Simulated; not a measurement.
Computed with an electronic-structure code, DFT PBE, scalar-relativistic, plane waves, PAW. Cutoff 420 eV, Γ-centred meshes of about 0.25 Å⁻¹ or finer for metals and 0.3 Å⁻¹ for insulators (2π included), Gaussian smearing. No spin polarisation.

A search over trial structures of Na2Te2H gave this relaxed cell.

```xyz
10
Lattice="5.9649 -3.2675 0.0380 5.9649 3.2675 0.0380 -0.5341 0.0000 6.5799" Properties=species:S:1:pos:R:3 pbc="T T T"
Na    4.2902    1.5670    2.5697
Na    7.3726    1.5670    0.7963
Na    7.1056   -1.5670    4.0863
Na    4.0232   -1.5670    5.8597
Te    7.5109   -1.7316    0.7627
Te    4.1519   -1.7316    2.6033
Te    3.8849    1.7316    5.8933
Te    7.2439    1.7316    4.0527
H     5.8314   -1.3019    1.6830
H     5.5644    1.3019    4.9730
```

Wave vectors count in units of this cell's reciprocal vectors.

Problem. Is this structure dynamically stable, and if not, what does it turn into?

Solution. No. The phonons at Γ go imaginary, to 1080i cm⁻¹ at q = (0.00, 0.00, 0.00). (Phonon run: 6×6×6 k mesh, Gaussian smearing of 0.10 eV.) With atoms moved at random and symmetry off, it falls by 50 meV/atom into P-1 (No. 2). Conventional cell: a = 6.534 Å, b = 6.654 Å, c = 6.888 Å, α = 95.3°, β = 114.3°, γ = 92.2°. Na on its first site has 1 H at 2.88 Å, 1 H at 3.24 Å, 5 Te at 3.24–3.42 Å and 1 Te at 3.62 Å; around Na on its second site lie 1 H at 2.69 Å, 6 Te at 3.22–3.45 Å and 1 H at 3.24 Å; around Te on its first site lie 1 H at 1.70 Å and 6 Na at 3.22–3.42 Å; around H lie 1 Te at 1.70 Å, 1 Na at 2.69 Å, 1 Te at 2.74 Å, 1 Na at 2.88 Å and 2 Na at 3.24 Å; 1 more site not described.

```cif
data_structure
_symmetry_space_group_name_H-M 'P-1'
_symmetry_Int_Tables_number 2
_cell_length_a 6.5337
_cell_length_b 6.6537
_cell_length_c 6.8882
_cell_angle_alpha 95.338
_cell_angle_beta 114.328
_cell_angle_gamma 92.204
_cell_volume 270.70
loop_
_atom_site_label
_atom_site_type_symbol
_atom_site_symmetry_multiplicity
_atom_site_Wyckoff_symbol
_atom_site_fract_x
_atom_site_fract_y
_atom_site_fract_z
_atom_site_occupancy
Na1 Na 2 i 0.61718 0.38172 0.75131 1
Na2 Na 2 i 0.87894 0.10127 0.24637 1
Te1 Te 2 i 0.37376 0.11493 0.25002 1
Te2 Te 2 i 0.08460 0.40619 0.69189 1
H1 H 2 i 0.36363 0.22140 0.03121 1
```

These runs have no spin–orbit coupling, which can matter for Te. Phonons of metals hang on the k mesh and the smearing.

Wall-clock times, where recorded: PBE cell relaxation (2 runs, 10 atoms), 3.8 to 7.4 min each on one thread; PBE phonon run, 13 min on 3 threads. They ran on Arm Neoverse V1. Launch command of the longest: `dft run input.yaml --threads 3 --pin off --max-ram 7680MiB --backend cpu --events-out ev --progress --plain --runs-dir out`. The times give a sense of scale, and aren't a controlled comparison. The hosts were shared, so the times are rough. The program was a development build.
